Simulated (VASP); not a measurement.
**MgSe (strained zincblende): one PBE single-point calculation in two programs**

```xyz
2
Lattice="0.0000 3.0033 2.9321 3.0033 0.0000 2.9321 3.0033 3.0033 0.0000" Properties=species:S:1:pos:R:3 pbc="T T T"
Mg    0.0000    0.0000    0.0000
Se    1.5016    1.5016    1.4660
```

The two codes use different PAW datasets and cutoffs. VASP's cell holds 8 valence electrons and the unnamed code's 26. The unnamed code's stress includes a Pulay correction; VASP's doesn't.

Cutoffs: 520 eV in VASP, 420 eV in the unnamed code. k meshes: 8×8×8 and 8×8×8.

```
                              VASP  unnamed
gap between bands v and c  2.57 eV  2.58 eV
         least direct gap  2.57 eV  2.58 eV
                 pressure  0.8 GPa  0.8 GPa
```

Band v is the last that the valence electrons fill when counted band by band, and c is the next. Levels in eV from the top of v, the unnamed code:

| point | v−1 | v | c | c+1 |
| --- | --- | --- | --- | --- |
| Γ | -0.06 | 0.00 | 2.58 | 7.07 |
| X | -1.21 | -1.21 | 3.38 | 4.74 |
| K | -1.94 | -0.87 | 4.31 | 6.39 |
| L | -0.46 | -0.34 | 4.17 | 6.79 |
| W | -1.89 | -1.42 | 5.11 | 7.00 |

VASP:

```csv
point,v−1,v,c,c+1
Γ,-0.06,0.00,2.57,7.06
X,-1.21,-1.21,3.37,4.72
K,-1.95,-0.88,4.30,6.38
L,-0.46,-0.35,4.15,6.78
W,-1.89,-1.42,5.11,6.98
```

Cost: the PBE single point behind this (2 atoms in its input) took 23 s of wall time on one MPI rank of Intel Xeon Platinum 8488C. Command: `mpirun -np 1 vasp_std`. The host was shared with other jobs.
